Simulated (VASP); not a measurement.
# Sn (Fd-3m) in VASP: further runs

One crystal, Sn, is run at these levels: LDA; tasks: relaxation of cell and atoms.

All numbers are computed with VASP 6.6.1; they aren't measurements. Logs are shortened: lines on timing, memory, paths and dates and some standing lists are left out, and cuts for length are marked.

**1. The crystal as given**

The structure is cubic, space group Fd-3m (No. 227). Conventional cell: a = 6.467 Å, b = 6.467 Å, c = 6.467 Å, α = 90.00°, β = 90.00°, γ = 90.00°. Around Sn (site symmetry -43m) lie 4 Sn at 2.80 Å.

The cell was built by a generator and needn't be a form met in nature.

**2. Relaxation of cell and atoms, LDA**

INCAR

```
PREC     = Accurate       # precision mode
ENCUT    = 600            # plane-wave cutoff, eV
EDIFF    = 1E-6           # SCF threshold, eV
ISMEAR   = 0              # smearing method
SIGMA    = 0.03           # smearing width, eV
LREAL    = False          # projectors in reciprocal space
LASPH    = True           # aspherical terms in the spheres
NELM     = 80             # most SCF steps
ALGO     = Normal         # electronic algorithm
ISIF     = 3              # what is computed and relaxed
LWAVE    = False          # write WAVECAR
LCHARG   = False          # write CHGCAR
GGA      = CA             # functional
IBRION   = 2              # ionic algorithm
NSW      = 90             # ionic steps
EDIFFG   = -0.01          # ionic threshold
```

KPOINTS

```
regular mesh
0
Gamma
  10 10 10
```

POSCAR

```
Sn
1.0
    0.0000000000      3.2333428000      3.2333428000
    3.2333428000      0.0000000000      3.2333428000
    3.2333428000      3.2333428000      0.0000000000
Sn
2
Direct
    0.0000000000      0.0000000000      0.0000000000
    0.2500000000      0.2500000000      0.2500000000
```

Potentials or basis: VASP PAW LDA potentials, release 64 (Sn_d).

Command:

```
$ cat potpaw_LDA.64/Sn_d/POTCAR > POTCAR
$ mpirun -np 1 vasp_std > vasp.out
```

OUTCAR:

```text
PREC = Accurate
   ENCUT = 600
   EDIFF = 1E-6
   ISMEAR = 0
   LREAL = False
   LASPH = True
   NELM = 80
   ISIF = 3
   GGA = CA
   IBRION = 2
   NSW = 90
   EDIFFG = -0.01

 ion  position               nearest neighbor table
   1  0.000  0.000  0.000-   2 2.80   2 2.80   2 2.80   2 2.80
   2  0.250  0.250  0.250-   1 2.80   1 2.80   1 2.80   1 2.80

  LATTYP: Found a face centered cubic cell.
 ALAT       =     6.4666856000

  Lattice vectors:

 A1 = (   0.0000000000,   3.2333428000,   3.2333428000)
 A2 = (   3.2333428000,   0.0000000000,   3.2333428000)
 A3 = (   3.2333428000,   3.2333428000,   0.0000000000)

Analysis of symmetry for initial positions (statically):
=====================================================================
 Subroutine PRICEL returns:
 Original cell was already a primitive cell.

 Routine SETGRP: Setting up the symmetry group for a
 face centered cubic supercell.

 Subroutine GETGRP returns: Found 48 space group operations
 (whereof 24 operations were pure point group operations)
 out of a pool of 48 trial point group operations.

The static configuration has the point symmetry T_d .
 The point group associated with its full space group is O_h .

Analysis of symmetry for dynamics (positions and initial velocities):
=====================================================================
 Subroutine PRICEL returns:
 Original cell was already a primitive cell.

 Routine SETGRP: Setting up the symmetry group for a
 face centered cubic supercell.

 Subroutine GETGRP returns: Found 48 space group operations
 (whereof 24 operations were pure point group operations)
 out of a pool of 48 trial point group operations.

The dynamic configuration has the point symmetry T_d .
 The point group associated with its full space group is O_h .

 Subroutine INISYM returns: Found 48 space group operations
 (whereof 24 operations are pure point group operations),
 and found     1 'primitive' translations

----------------------------------------------------------------------------------------

                                     Primitive cell

  volume of cell :      67.6060

  direct lattice vectors                    reciprocal lattice vectors
     0.000000000  3.233342800  3.233342800    -0.154638723  0.154638723  0.154638723
     3.233342800  0.000000000  3.233342800     0.154638723 -0.154638723  0.154638723
     3.233342800  3.233342800  0.000000000     0.154638723  0.154638723 -0.154638723

  length of vectors
     4.572637240  4.572637240  4.572637240     0.267842124  0.267842124  0.267842124

  position of ions in fractional coordinates (direct lattice)
     0.000000000  0.000000000  0.000000000
     0.250000000  0.250000000  0.250000000

  ion indices of the primitive-cell ions
   primitive index   ion index
                 1           1
                 2           2

----------------------------------------------------------------------------------------

 KPOINTS: regular mesh

Automatic generation of k-mesh.
 Grid dimensions read from file:
 generate k-points for:   10   10   10

 Generating k-lattice:

  Cartesian coordinates                     Fractional coordinates (reciprocal lattice)
    -0.015463872  0.015463872  0.015463872     0.100000000  0.000000000  0.000000000
     0.015463872 -0.015463872  0.015463872     0.000000000  0.100000000  0.000000000
     0.015463872  0.015463872 -0.015463872     0.000000000  0.000000000  0.100000000

  Length of vectors
     0.026784212  0.026784212  0.026784212

  Shift w.r.t. Gamma in fractional coordinates (k-lattice)
     0.000000000  0.000000000  0.000000000

 Subroutine IBZKPT returns following result:
 ===========================================

 Found     47 irreducible k-points:

 Following reciprocal coordinates:
            Coordinates               Weight
  0.000000  0.000000  0.000000      1.000000
  0.100000  0.000000  0.000000      8.000000
  0.200000  0.000000  0.000000      8.000000
  0.300000  0.000000  0.000000      8.000000
  0.400000  0.000000  0.000000      8.000000
  0.500000  0.000000  0.000000      4.000000
[... 16 lines left out ...]
  0.300000  0.300000  0.000000      6.000000
  0.400000  0.300000  0.000000     24.000000
 [... further k-points ...]
   k-points           NKPTS =     47   k-points in BZ     NKDIM =     47   number of bands    NBANDS=     18
   number of dos      NEDOS =    301   number of ions     NIONS =      2
   total plane-waves  NPLWV =  64000
   dimension x,y,z NGX =    40 NGY =   40 NGZ =   40
   dimension x,y,z NGXF=    80 NGYF=   80 NGZF=   80
   ions per type =               2
   NGX,Y,Z   is equivalent  to a cutoff of  14.54, 14.54, 14.54 a.u.
   NGXF,Y,Z  is equivalent  to a cutoff of  29.09, 29.09, 29.09 a.u.
 SYSTEM =  unknown system
   PREC   = accura    normal or accurate (medium, high low for compatibility)
   ISTART =      0    job   : 0-new  1-cont  2-samecut
   ICHARG =      2    charge: 1-file 2-atom 10-const
   ISPIN  =      1    spin polarized calculation?
   LNONCOLLINEAR =      F non collinear calculations
   LSORBIT =      F    spin-orbit coupling
   LASPH  =      T    aspherical Exc in radial PAW
   ENCUT  =  600.0 eV  44.10 Ry    6.64 a.u.   9.13  9.13  9.13*2*pi/ulx,y,z
   NELM   =     80;   NELMIN=  2; NELMDL= -5     # of ELM steps
   EDIFF  = 0.1E-05   stopping-criterion for ELM
   LREAL  =      F    real-space projection
   EDIFFG = -.1E-01   stopping-criterion for IOM
   NSW    =     90    number of steps for IOM
   IBRION =      2    ionic relax: 0-MD 1-quasi-New 2-CG
   NFREE  =      1    steps in history (QN), initial steepest desc. (CG)
   ISIF   =      3    stress and relaxation
   ISYM   =      2    0-nonsym 1-usesym 2-fastsym
   POTIM  = 0.5000    time-step for ionic-motion
   TEBEG  =    0.0;   TEEND  =   0.0 temperature during run
   PSTRESS=    0.0 pullay stress
   NELECT =      28.0000    total number of electrons
   NUPDOWN=      -1.0000    fix difference up-down
   EMIN   =  10.00;   EMAX   =-10.00  energy-range for DOS
   EFERMI =   0.00;   METHOD = LEGACY
   ISMEAR =     0;   SIGMA  =   0.03  broadening in eV -4-tet -1-fermi 0-gaus
   EFERMI_NEDOS =   21; number of points for ismear=-14 and -15
   IALGO  =     38    algorithm
   IMIX   =      4    mixing-type and parameters
     AMIX     =   0.40;   BMIX     =  1.00
     AMIX_MAG =   1.60;   BMIX_MAG =  1.00
  volume/ion in A,a.u.               =      33.80       228.11
  Fermi-wavevector in a.u.,A,eV,Ry     =   1.220298  2.306028 20.260793  1.489126
  Thomas-Fermi vector in A             =   2.355520
   LORBIT       =      0    0 simple, 1 ext, 2 COOP (PROOUT), +10 PAW based schemes
   GGA     = CA    functional components
   LHFCALC =     F    Hartree Fock is set to
   AEXX    =    0.0000 exact exchange contribution
   IVDW    =     0    specifies the selected vdW correction
   LEPSILON=     F    determine dielectric tensor
   LRPA    =     F    only Hartree local field effects (RPA)
 conjugate gradient relaxation of ions
 non-spin polarized calculation
 Gauss-broadening in eV      SIGMA  =   0.03
  energy-cutoff  :      600.00
  volume of cell :       67.61
 maximum number of plane-waves:      2279
 NGX is ok and might be reduce to    40
   NGX = 19   NGY = 19   NGZ = 19

--------------------------------------- Ionic step        1  -------------------------------------------

 number of electron      28.0000005 magnetization

 Free energy of the ion-electron system (eV)
  ---------------------------------------------------
  ext. energy  EPLUGINS =         0.00000000
  ---------------------------------------------------
  free energy    TOTEN  =        -8.93978162 eV

  energy without entropy =       -8.93965962  energy(sigma->0) =       -8.93972062

------------------------ aborting loop because EDIFF is reached ----------------------------------------

  FORCE on cell =-STRESS in cart. coord.  units (eV):
  Direction    XX          YY          ZZ          XY          YZ          ZX
  --------------------------------------------------------------------------------------
  -------------------------------------------------------------------------------------
  Total        0.0737398      0.0737398      0.0737398     -0.0000000      0.0000000     -0.0000000
  in kB        1.7475408      1.7475408      1.7475408     -0.0000000      0.0000000     -0.0000000
  external PRESSURE =       1.7475408 kB  Pullay stress =       0.0000000 kB
[... 57 lines left out ...]
  energy  without entropy=       -8.9397164420  energy(sigma->0) =       -8.93979283

--------------------------------------- Ionic step        3  -------------------------------------------

 number of electron      28.0000005 magnetization

 Free energy of the ion-electron system (eV)
  ---------------------------------------------------
  ext. energy  EPLUGINS =         0.00000000
  ---------------------------------------------------
  free energy    TOTEN  =        -8.93990036 eV

  energy without entropy =       -8.93975831  energy(sigma->0) =       -8.93982933

 E-fermi :   5.3677     XC(G=0):  -9.2244

 val. band max:        5.3566535536   @ k =   0.5000   0.0000   0.0000
 cond. band min:       5.4203273697   @ k =   0.4000   0.0000   0.0000
 fundamental gap:      0.0636738161
 Fermi energy:         5.3677486159

 k-point     1 :       0.0000    0.0000    0.0000
  band No.  band energies     occupation
      1     -16.1836      2.00000
      2     -16.1836      2.00000
      3     -16.1836      2.00000
      4     -16.1211      2.00000
      5     -16.1211      2.00000
      6     -15.8029      2.00000
[... 10 lines left out ...]
     17       7.5917      0.00000
     18       7.5917      0.00000
[... 466 lines left out ...]
      2     -16.2270      2.00000
      3     -16.1533      2.00000
      4     -16.0299      2.00000
      5     -15.9963      2.00000
      6     -15.9667      2.00000
[... 10 lines left out ...]
     17      10.8784      0.00000
     18      11.3765      0.00000

 [... further k-points ...]
[... 5 lines left out ...]
  --------------------------------------------------------------------------------------
  -------------------------------------------------------------------------------------
  Total        0.0157844      0.0157844      0.0157844      0.0000000      0.0000000      0.0000000
  in kB        0.3727914      0.3727914      0.3727914      0.0000000      0.0000000      0.0000000
  external PRESSURE =       0.3727914 kB  Pullay stress =       0.0000000 kB
[... 17 lines left out ...]
  FREE ENERGIE OF THE ION-ELECTRON SYSTEM (eV)
  ---------------------------------------------------
  free  energy   TOTEN  =        -8.9399003568 eV

  energy  without entropy=       -8.9397583093  energy(sigma->0) =       -8.93982933

 reached required accuracy - stopping structural energy minimisation
```

Wall time 46 s (1 thread of Intel Xeon 6975P-C (Granite Rapids), shared host); peak memory 0.21 GiB.

Results:

| Quantity | Value |
| --- | --- |
| Free energy | -8.9399 eV |
| Relaxed volume | 33.92 Å³/atom |
| Relaxed cell | a = 4.578 Å, b = 4.578 Å, c = 4.578 Å, α = 60.00°, β = 60.00°, γ = 60.00° |
| Space group after relaxing (to 0.05 Å) | Fd-3m (No. 227) |
| Energy gained by relaxing | 0.1 meV/atom |
| Ionic steps | 3 |
| Pressure after relaxing | 0.0 GPa |
| Band gap on the k mesh | none (metal or under the smearing width) |

Step by step:
```tsv
step	energy change (eV)	largest force (eV/Å)	pressure (GPa)	volume (Å³)
1	0.0000	0.0000	0.17	67.61
2	-0.0001	0.0000	-0.09	67.97
3	-0.0001	0.0000	0.04	67.84
```

Final structure:
```
CELL_PARAMETERS angstrom
0.00000 3.23704 3.23704
3.23704 0.00000 3.23704
3.23704 3.23704 0.00000
ATOMIC_POSITIONS crystal
Sn 0.00000 0.00000 0.00000
Sn 0.25000 0.25000 0.25000
```

**3. Relaxation of cell and atoms, LDA**

This run uses another cell than the first one, of 33.92 Å³/atom, 1.003 times its volume.

INCAR, as its differences from that of step 2:

```diff
@@ -2,3 +2,3 @@
 ENCUT    = 600            # plane-wave cutoff, eV
-EDIFF    = 1E-6           # SCF threshold, eV
+EDIFF    = 1E-7           # SCF threshold, eV
 ISMEAR   = 0              # smearing method
@@ -15,2 +15,2 @@
 NSW      = 90             # ionic steps
-EDIFFG   = -0.01          # ionic threshold
+EDIFFG   = -0.005         # ionic threshold
```

KPOINTS is that of step 2.

POSCAR

```
Sn                                      
1.0
   -0.0000000000      3.2370353991      3.2370353991
    3.2370353991      0.0000000000      3.2370353991
    3.2370353991      3.2370353991     -0.0000000000
  Sn            
     2
Direct
     0.0000000000000000    0.0000000000000000    0.0000000000000000
     0.2500000000000000    0.2500000000000000    0.2500000000000000
```

Potentials or basis: VASP PAW LDA potentials, release 64 (Sn_d).

Command:

```
$ cat potpaw_LDA.64/Sn_d/POTCAR > POTCAR
$ mpirun -np 1 vasp_std > vasp.out
```

OUTCAR:

```text
PREC = Accurate
   ENCUT = 600
   EDIFF = 1E-7
   ISMEAR = 0
   LREAL = False
   LASPH = True
   NELM = 80
   ISIF = 3
   GGA = CA
   IBRION = 2
   NSW = 90
   EDIFFG = -0.005

 ion  position               nearest neighbor table
   1  0.000  0.000  0.000-   2 2.80   2 2.80   2 2.80   2 2.80
   2  0.250  0.250  0.250-   1 2.80   1 2.80   1 2.80   1 2.80

  LATTYP: Found a face centered cubic cell.
 ALAT       =     6.4740707982

  Lattice vectors:

 A1 = (   0.0000000000,   3.2370353991,   3.2370353991)
 A2 = (   3.2370353991,   0.0000000000,   3.2370353991)
 A3 = (   3.2370353991,   3.2370353991,   0.0000000000)

Analysis of symmetry for initial positions (statically):
=====================================================================
 Subroutine PRICEL returns:
 Original cell was already a primitive cell.

 Routine SETGRP: Setting up the symmetry group for a
 face centered cubic supercell.

 Subroutine GETGRP returns: Found 48 space group operations
 (whereof 24 operations were pure point group operations)
 out of a pool of 48 trial point group operations.

[... 160 lines left out ...]
  ext. energy  EPLUGINS =         0.00000000
  ---------------------------------------------------
  free energy    TOTEN  =        -8.93992055 eV

  energy without entropy =       -8.93977862  energy(sigma->0) =       -8.93984958

 E-fermi :   5.3677     XC(G=0):  -9.2246

 val. band max:        5.3566159724   @ k =   0.5000   0.0000   0.0000
 cond. band min:       5.4202897461   @ k =   0.4000   0.0000   0.0000
 fundamental gap:      0.0636737737
 Fermi energy:         5.3676871695

 k-point     1 :       0.0000    0.0000    0.0000
  band No.  band energies     occupation
      1     -16.1840      2.00000
      2     -16.1840      2.00000
      3     -16.1840      2.00000
      4     -16.1215      2.00000
      5     -16.1215      2.00000
      6     -15.8033      2.00000
[... 481 lines left out ...]
      5     -15.9968      2.00000
      6     -15.9671      2.00000
[... 10 lines left out ...]
     17      10.8783      0.00000
     18      11.3765      0.00000

 [... further k-points ...]
[... 5 lines left out ...]
  --------------------------------------------------------------------------------------
  -------------------------------------------------------------------------------------
  Total       -0.0026251     -0.0026251     -0.0026251      0.0000000      0.0000000     -0.0000000
  in kB       -0.0619978     -0.0619978     -0.0619978      0.0000000      0.0000000     -0.0000000
  external PRESSURE =      -0.0619978 kB  Pullay stress =       0.0000000 kB

 VOLUME and BASIS-vectors are now :
 -----------------------------------------------------------------------------
  energy-cutoff  :      600.00
  volume of cell :       67.84
      direct lattice vectors                 reciprocal lattice vectors
     0.000000000  3.237035399  3.237035399    -0.154462321  0.154462321  0.154462321
     3.237035399  0.000000000  3.237035399     0.154462321 -0.154462321  0.154462321
     3.237035399  3.237035399  0.000000000     0.154462321  0.154462321 -0.154462321

 POSITION                                       TOTAL-FORCE (eV/Angst)
 -----------------------------------------------------------------------------------
      0.00000      0.00000      0.00000        -0.000000     -0.000000     -0.000000
      1.61852      1.61852      1.61852         0.000000      0.000000      0.000000
 -----------------------------------------------------------------------------------
    total drift:                               -0.000000      0.000000      0.000000

  FREE ENERGIE OF THE ION-ELECTRON SYSTEM (eV)
  ---------------------------------------------------
  free  energy   TOTEN  =        -8.9399205521 eV

  energy  without entropy=       -8.9397786159  energy(sigma->0) =       -8.93984958

 reached required accuracy - stopping structural energy minimisation
```

Run time: 24 s. Hardware: 1 thread of Intel Xeon 6975P-C (Granite Rapids), shared host; peak memory 0.22 GiB.

What came out:

| Quantity | Value |
| --- | --- |
| Free energy | -8.9399 eV |
| Pressure after relaxing | 0.0 GPa |
| Band gap on the k mesh | none (metal or under the smearing width) |

Final structure:
```yaml
crystal:
  lattice:
    - [0.00000, 3.23704, 3.23704]
    - [3.23704, 0.00000, 3.23704]
    - [3.23704, 3.23704, 0.00000]
  atoms:
    - { symbol: Sn, position: [0.00000, 0.00000, 0.00000] }
    - { symbol: Sn, position: [0.25000, 0.25000, 0.25000] }
```

Levels at points of the mesh, in eV from the Fermi level:
```tsv
k point	band 10	band 11	band 12	band 13	band 14	band 15	band 16	band 17	band 18
(0.00, 0.00, 0.00)	-21.16	-10.62	-0.67	0.16	0.16	0.16	2.22	2.22	2.22
(0.50, 0.00, 0.00)	-21.11	-8.98	-6.29	-1.05	-1.05	-0.01	3.30	3.30	5.60
(0.50, 0.50, 0.00)	-21.09	-7.51	-7.51	-2.41	-2.41	0.83	0.83	7.77	7.77
```

Caveat: the relaxation stopped at its first step, so nothing moved.
